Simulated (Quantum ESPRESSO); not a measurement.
Wanted: the native input for a Quantum ESPRESSO 7.5 run.

| Item | Value |
| --- | --- |
| Task | single point |
| Functional | LDA |
| Potentials or basis | PseudoDojo 0.4.1 SR PBE standard |
| Cutoff | 1143 eV |
| Density cutoff | 4572 eV |
| k mesh | 6 × 6 × 5 |
| Occupations | gaussian, width 0.05 eV |
| Spin | collinear spin, ferromagnetic start |
| Starting moments | [2.0, 0.0] μB |
| Hubbard terms | Ti d U = 7 eV |
| Hubbard projectors | ortho-atomic |
| Double | 0 |
| Start of the occupations | atomic |
| Moments locked | none |
| Magnetic state asked for | fm |
| Form of the LDA correlation | PZ81 |
| Formal shell electrons | 1 d2 |
| SCF threshold | 8e-08 Ry |
| Most SCF iterations | 100 |
| Mixing ndim | 20 |
| Mixing beta | 0.7 |

TiS:

```xyz
2
Lattice="3.6087 0.0000 0.0000 -1.8043 3.1252 0.0000 0.0000 0.0000 3.5219" Properties=species:S:1:pos:R:3 pbc="T T T"
Ti    0.0000    0.0000    0.0000
S     1.8043    1.0417    1.7609
```

The cell comes from a database or a generator and needn't be the stable form of this composition.

These files were run (other wordings do the same):

pw.in

```
&CONTROL
  calculation = 'scf'
  prefix = 'pwscf'
  outdir = './tmp'
  pseudo_dir = './pseudo'
  tprnfor = .true.
  tstress = .true.
  disk_io = 'nowf'
/
&SYSTEM
  ibrav = 0
  nat = 2
  ntyp = 2
  ecutwfc = 84
  nbnd = 18
  input_dft = 'pz'
  occupations = 'smearing'
  smearing = 'gaussian'
  degauss = 0.00367493
  nspin = 2
  starting_magnetization(1) = 0.1667
  starting_magnetization(2) = 0
/
&ELECTRONS
  conv_thr = 8d-08
  electron_maxstep = 100
  mixing_beta = 0.7
  mixing_ndim = 20
/
ATOMIC_SPECIES
Ti    47.8670 Ti.upf
S     32.0600 S.upf
CELL_PARAMETERS angstrom
   3.6086577700    0.0000000000    0.0000000000
  -1.8043288800    3.1251893000    0.0000000000
   0.0000000000    0.0000000000    3.5218711900
ATOMIC_POSITIONS crystal
Ti     0.0000000000    0.0000000000    0.0000000000
S      0.6666666667    0.3333333333    0.5000000000
K_POINTS automatic
6 6 5 0 0 0
HUBBARD {ortho-atomic}
U Ti-3d 7.0
```

Potentials or basis: PseudoDojo 0.4.1 SR PBE standard.

The run is started by

```bash
$ OMP_NUM_THREADS=1 mpirun -n 2 pw.x -nk 2 -in pw.in > pw.out
```

Results of the run:

```json
{
 "Pressure": "-6.2 GPa",
 "Band gap on the k mesh": "none (metal or under the smearing width)",
 "Net moment": "2.00 μB per cell",
 "Absolute moment": "2.35 μB per cell",
 "Site moments": "Ti +1.71; S -0.17 μB",
 "Valence electrons inside the program's atomic spheres": "Ti 10.06; S 4.94"
}
```

Caveat: the k mesh is coarse; the potentials were made for another functional, which shifts forces and pressure.

It took 27 s on 2 MPI ranks on Arm Neoverse V2, with other jobs on the host, peak memory 0.3 GiB a rank.
